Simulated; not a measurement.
# GaF3 (Pmmm) at 2 levels of theory

One geometry, relaxed with PBE; plane waves with PAW potentials, scalar-relativistic. No spin polarisation. Gaps are the least over mesh and band path; pressure is positive in compression.

```
Ga F
1.0
     3.81853    0.00000    0.00000
     0.00000    6.31180    0.00000
     0.00000    0.00000    7.51816
Ga F
3 9
Direct
  0.00000 0.00000 0.24776
  0.00000 0.00000 0.75224
  0.00000 0.50000 0.00000
  0.50000 0.00000 0.26053
  0.00000 0.00000 0.00000
  0.00000 0.00000 0.50000
  0.00000 0.69720 0.20310
  0.00000 0.30280 0.20310
  0.50000 0.00000 0.73947
  0.00000 0.69720 0.79690
  0.00000 0.30280 0.79690
  0.50000 0.50000 0.00000
```

```json
{"level": "PBE", "cutoff (eV)": "420", "k mesh": "6×4×4", "gap (eV)": "3.92", "pressure (GPa)": "0.0"}
```

**Question.** What comes out on the same cell with r2SCAN?

**Answer.**
| level | cutoff (eV) | k mesh | gap (eV) | pressure (GPa) |
| --- | --- | --- | --- | --- |
| r2SCAN | 500 | 6×4×4 | 4.84 | -5.1 |

It was reached by relaxing an invented guess, and it needn't be the stable form of this composition.

Wall time of the runs with 12 atoms in the input, where recorded: PBE cell relaxation, 2.2 min; PBE single point, 2.9 min; r2SCAN single point, 4.8 min. They ran on one thread of Arm Neoverse V1. Each time covers all that its run computed. The hosts were shared, so the times are rough. The program was a development build.
